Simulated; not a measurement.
Gradients around a point defect in HfO2 with La replacing Hf

Defect: La replacing Hf, cell charge -1, 24 atoms; a supercell of HfO2 (fluorite type, Fm-3m) built from a COD entry, with the ions relaxed around the defect (PBE).

```cif
data_LaHf7O16
_symmetry_space_group_name_H-M 'Fm-3m'
_symmetry_Int_Tables_number 225
_cell_length_a 10.2300
_cell_length_b 10.2300
_cell_length_c 10.2300
_cell_angle_alpha 90.000
_cell_angle_beta 90.000
_cell_angle_gamma 90.000
loop_
_atom_site_label
_atom_site_type_symbol
_atom_site_symmetry_multiplicity
_atom_site_Wyckoff_symbol
_atom_site_fract_x
_atom_site_fract_y
_atom_site_fract_z
La La 4 a 0.0000 0.0000 0.0000
Hf2 Hf 24 d 0.2500 0.2500 0.0000
Hf8 Hf 4 b 0.5000 0.5000 0.5000
O9 O 32 f 0.1336 0.1336 0.1336
O12 O 32 f 0.6227 0.3773 0.3773
```

One atom of each set is listed; the run and its k-mesh use a cell of 24 atoms with edges of 7.23, 7.23, 7.23 Å.

Level of theory: DFT, r2SCAN, plane waves and PAW, scalar-relativistic, 500 eV cutoff, Γ-centred 3×3×3 k-points, Fermi–Dirac smearing 0.01 eV, cell charge -1.

Conventions: |V_zz| ≥ |V_yy| ≥ |V_xx|, η = (V_xx − V_yy)/V_zz, C_Q = eQV_zz/h.

Moments used: Q(139La) = 206.0 mb; Q(17O) = -25.58 mb; Q(177Hf) = 3365 mb.

(1) List the sites by distance from the defect with their parameters.

Answers

(1) The run is not spin-polarised.

```csv
site,atoms alike,distance (Å),to the next image (Å),V_zz (10²¹ V/m²),η,C_Q (MHz)
La,1,0.00,7.23,0.00,–,0
O9,8,2.37,5.47,-2.20,0.00,1.36
Hf2,6,3.62,3.62,-8.31,0.78,-676
O12,8,4.25,4.25,-1.63,0.00,1.01
Hf8,1,5.12,5.12,0.00,–,0
```

In the pure host every site is cubic and has no gradient, so all of these come from the defect and its images.

The impurity has 8 O at 2.37 Å.

The defect repeats with the cell of 24 atoms, so it feels its images. Hf2, O12 and Hf8 lie about as near to a second image as to the first, so V_zz and η there (zeros too) aren't those beside a lone defect. The relaxation keeps the site symmetry m-3m of the start, so the impurity can't leave its site; a start off the site could end lower. This high-symmetry form of HfO2 is unstable when cold, to shifts of the oxygen columns, towards the tetragonal form. The symmetry of the cell holds that distortion back, wholly or in part, and it would change the field gradients, the more the larger the distortion. A uniform background compensates the cell's charge. Without spin–orbit coupling the gradients at and beside Hf can be off by some per cent, at some sites by more.

Timing: the run behind this (24 atoms in its input) needed 54 s on one thread of Arm Neoverse V1, with a peak memory of 1.4 GiB. The command was `dft run input.yaml --threads 1 --pin off --max-ram 3072MiB --backend cpu --events-out ev --progress --plain --runs-dir out`. The machine was shared with other jobs. The program was a development build.
